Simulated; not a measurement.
The cell is an ordered 8-atom cell of AlGaAs₂ on the zincblende lattice (P-4m2); cell and atoms were relaxed with r2SCAN. Around Al lie 4 As at 2.45–2.46 Å; around As lie 4 Al at 2.46 Å; around As lie 2 Al at 2.45 Å and 2 Ga at 2.46 Å; around Ga lie 4 As at 2.45–2.46 Å; around As lie 4 Ga at 2.45 Å.

Space group P-4m2 (No. 115). a = 4.015 Å, b = 4.015 Å, c = 11.326 Å, α = 90.00°, β = 90.00°, γ = 90.00°
```json
{"atom": "Al", "site": "2g", "symmetry": "2mm.", "x": "0.5000", "y": "0.0000", "z": "0.8747"}
{"atom": "As", "site": "1b", "symmetry": "-4m2", "x": "0.5000", "y": "0.5000", "z": "0.0000"}
{"atom": "As", "site": "2e", "symmetry": "2mm.", "x": "0.0000", "y": "0.0000", "z": "0.2500"}
{"atom": "Ga", "site": "2g", "symmetry": "2mm.", "x": "0.5000", "y": "0.0000", "z": "0.3753"}
{"atom": "As", "site": "1c", "symmetry": "-4m2", "x": "0.5000", "y": "0.5000", "z": "0.5000"}
```

3 runs of the program on this cell differ in the functional (and in the settings that go with it). Levels are in eV from each run's valence top; v1 is the last filled band, c1 the first empty one.

Run A, mean stress +2.3 GPa (compression positive):
```
point     v4     v3     v2     v1    c1    c2
    Γ  -1.50   0.00   0.00   0.00  1.13  1.45
    X  -0.97  -0.96  -0.96  -0.95  1.48  1.51
    M  -2.40  -2.39  -2.39  -2.39  1.44  1.47
```

Run B, mean stress 0.0 GPa (compression positive):
```
point     v4     v3     v2     v1    c1    c2
    Γ  -1.55   0.00   0.00   0.00  1.63  1.80
    X  -1.00  -1.00  -1.00  -0.98  1.89  1.93
    M  -2.49  -2.48  -2.48  -2.48  1.76  1.79
```

Run C, mean stress +0.5 GPa (compression positive):
```
point     v4     v3     v2     v1    c1    c2
    Γ  -1.65  -0.02  -0.02   0.00  1.97  2.09
    X  -1.06  -1.05  -1.05  -1.05  2.24  2.27
    M  -2.63  -2.62  -2.62  -2.62  2.03  2.07
```

Problem. Match the runs to PBE, r2SCAN, HSE06.

Solution. A is PBE, B is r2SCAN, C is HSE06. In order of the gap: PBE 1.13, r2SCAN 1.63, HSE06 1.97 eV. The stress vanishes for r2SCAN, which relaxed the cell.

The calculation is spin-unpolarised, and the structure need not be a phase that has been made.

The runs are scalar-relativistic, without spin-orbit coupling.

The stress of a hybrid is loosely converged in these runs.

The meshes of the hybrids are coarse, so their gaps aren't converged to the digits shown.

Wall times with 8 atoms in the input: r2SCAN single point, 12 s; PBE band structure, 16 s; PBE relaxation, 27 s; r2SCAN relaxation, 37 s; HSE06 single point, 2 min. They ran on 4 threads of Arm Neoverse V2. Launch command: `dft run input.yaml --threads 4 --pin off --max-ram 6451MiB --backend cpu --events-out ev --progress --plain --runs-dir out`. The times give a sense of scale, and aren't a controlled comparison. The hosts were shared with other jobs. The program was a development build.
